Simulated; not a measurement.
Input

```yaml
crystal:
  lattice:
    - [-1.7540232708, 1.7540232708, 1.7540232708]
    - [1.7540232708, -1.7540232708, 1.7540232708]
    - [1.7540232708, 1.7540232708, -1.7540232708]
  atoms:
    - { symbol: Mg, position: [0.0, 0.0, 0.0] }
hamiltonian:
  xc: lda
  pseudopotentials:
    kind: paw_fr
    paw:
      Mg: "pseudopotentials/Mg.paw"
basis:
  ecutwfc: 420
  fft_grid_basis: typed
kpoints:
  mp_grid: { grid: [13, 13, 13], shift: [0, 0, 0] }
magnetization:
  noncollinear: true
  spin_orbit: true
scf:
  occupations: { method: fermi_dirac, width: 0.1 }
```

Terminal output

```
Warning: the record states the generating functional pbe (its physics header spells it `PBE`), which answers neither for hamiltonian.xc's functional nor for the lda family's — results may be inconsistent (PPs are generated against a specific XC)
Engine: dft, aarch64-unknown-linux-gnu
Pseudopotentials: kind: paw_fr
Pseudopotential: Mg, paw_fr, valence charge 10, recommended cutoff 420 eV (normal) 
Functional definition: SPW92
  exchange = slater_x
  correlation = pw_c
non-collinear run that drives no moment, with spin-orbit: no starting moment large enough to seed its density (crystal.atoms[].spin), no starting occupations that ask for one, no magnetisation constraint and no magnetic field, so the semilocal B_xc is pinned to zero
Crystal: 1 atoms, lattice volume = 21.586 Å³
Basis set: ecut = 420 eV, 429 PW (Γ)
Bands: 18, of which v1, the nominal top of the filled ones, is band 10 counted from 1 (9 counted from 0)
Symmetry: 48 space group operations + 48 with time reversal
Magnetic group: BNS 229.141 (UNI 1643), of the structure as read, at distance tolerance 2.8e-5 Å
k-points: 84 of 2197
Projection manifold: j_resolved (fully-relativistic pseudo-atomic orbitals)
Non-local potential: Mg, projectors of the file, l = 0: 3, l = 1: 4, l = 2: 2
PAW form: soft (Blöchl's): semilocal exchange-correlation on the pseudo side does not see the compensation charge
PAW frozen core: Mg, regenerated for the run's functional, and the local potential with it (the file was generated under x = pbe(κ = 0.804, μ = 0.2195149727645171), c = pbe(β = 0.06672455060314922))
PAW one-centre angular grid: Mg, 110 points (default); XC on 64 Gauss nodes
Initial density: superposition of atomic densities (chi_scale 0.1, normalization cell)
Initial wavefunctions: pseudopotential atomic-orbital guess
Functional: x = slater, c = lda
SCF iter   1: F=—  HF=-1901.640644 eV  |F-HF|=—  |Δ(HF+E_count)|=         —  Δρ=1.43e-2  dr2=5.28e-2  dr2_m=0.00e0 (ungated)  ethr=3.10e-3  |M|=0.00e0 ∫|m|=0.00e0 μB  |m|>n=0.0e0 m-floor=0.0e0 τ_xc=0.0e0  β_m=0.30  ⟨swp⟩=5.4  Hψ=3891  notcnv=0  defer=16
SCF iter   2: F=—  HF=-1901.625343 eV  |F-HF|=—  |Δ(HF+E_count)|=   1.53e-2  Δρ=8.95e-3  dr2=2.22e-2  dr2_m=0.00e0 (ungated)  ethr=5.28e-4  |M|=0.00e0 ∫|m|=0.00e0 μB  |m|>n=0.0e0 m-floor=0.0e0 τ_xc=0.0e0  β_m=0.56  ⟨swp⟩=2.0  Hψ=1276  notcnv=0  defer=130
SCF iter   3: F=—  HF=-1901.616291 eV  |F-HF|=—  |Δ(HF+E_count)|=   9.05e-3  Δρ=1.02e-3  dr2=1.67e-4  dr2_m=0.00e0 (ungated)  ethr=2.22e-4  |M|=0.00e0 ∫|m|=0.00e0 μB  |m|>n=0.0e0 m-floor=0.0e0 τ_xc=0.0e0  β_m=0.66  ⟨swp⟩=3.0  Hψ=1223  notcnv=0  defer=132
SCF iter   4: F=—  HF=-1901.616235 eV  |F-HF|=—  |Δ(HF+E_count)|=   5.58e-5  Δρ=4.42e-5  dr2=1.46e-7  dr2_m=0.00e0 (ungated)  ethr=1.67e-6  |M|=0.00e0 ∫|m|=0.00e0 μB  |m|>n=0.0e0 m-floor=0.0e0 τ_xc=0.0e0  β_m=0.82  ⟨swp⟩=2.9  Hψ=1044  notcnv=0  defer=132
SCF iter   5: F=—  HF=-1901.616234 eV  |F-HF|=—  |Δ(HF+E_count)|=   1.19e-6  Δρ=1.11e-5  dr2=1.15e-8  dr2_m=0.00e0 (ungated)  ethr=1.00e-9  |M|=0.00e0 ∫|m|=0.00e0 μB  |m|>n=0.0e0 m-floor=0.0e0 τ_xc=0.0e0  β_m=0.91  ⟨swp⟩=2.5  Hψ=1547  notcnv=0
SCF iter   6: F=-1901.616234 eV  HF=-1901.616234 eV  |F-HF|=2.27e-13  |Δ(HF+E_count)|=   1.92e-8  Δρ=1.66e-7  dr2=2.61e-12  dr2_m=0.00e0 (ungated)  ethr=1.15e-10  |M|=0.00e0 ∫|m|=0.00e0 μB  |m|>n=0.0e0 m-floor=0.0e0 τ_xc=0.0e0  ⟨swp⟩=1.0  Hψ=1880  notcnv=0
SCF 1 converged in 6 iterations: F = -1901.616234 eV  dr2 = 2.61e-12
SCF converged after 6 iterations
Magnetization: |M| = 0.0000 μB,  M = (+0.0000, +0.0000, +0.0000) μB
Absolute magnetization: 0.0000 μB (∫|m|)
  site 0: m = (+0.0000, +0.0000, +0.0000) μB, |m| = 0.0000 μB  (R = 1.25 Å)
Free energy (F): -1901.616234 eV
Harris-Foulkes:  -1901.616234 eV  (|F-HF|=2.27e-13)
Internal energy: -1901.599069 eV  (E = F + TS)
E sigma→0 (E₀):  -1901.607651 eV
Entropy (-TS):   -0.017165 eV (-17.165 meV/atom)
Fermi energy:    6.020610 eV
--- Per-component energies (eV) ---
  E_band       = -352.690248
  E_kinetic    = 75.585196
  E_local      = -1595.440630  (includes V_loc(G=0)·N_el)
  E_nonlocal   = 96.639498
  E_hartree    = 568.111011
  E_xc         = -28.414834
  E_vxc        = -36.940690  (∫ρ·V_xc dr)
  E_paw        = -271.323247  (= ΣΔE_a)
  E_vpaw       = -28.755617  (= ΣTr[D̂ρ^β])
  E_aug_tail   = 0.000001  (compensation charges beyond the density's cutoff)
  E_ewald      = -746.906731
  E_core_change = 0.150667  (= ΣΔE_core)
  E_smearing   = -0.017165  (= −TS)
  E_closure    = 0.000000  (closes the sum)
  Σ components = -1901.616234   (vs F -1901.616234, Δ=0.00e0)
```

Time and hardware: the run behind this needed 1.4 s (wall time) on 2 threads of Arm Neoverse V2. The host was shared, so the time is rough. The program was a development build.
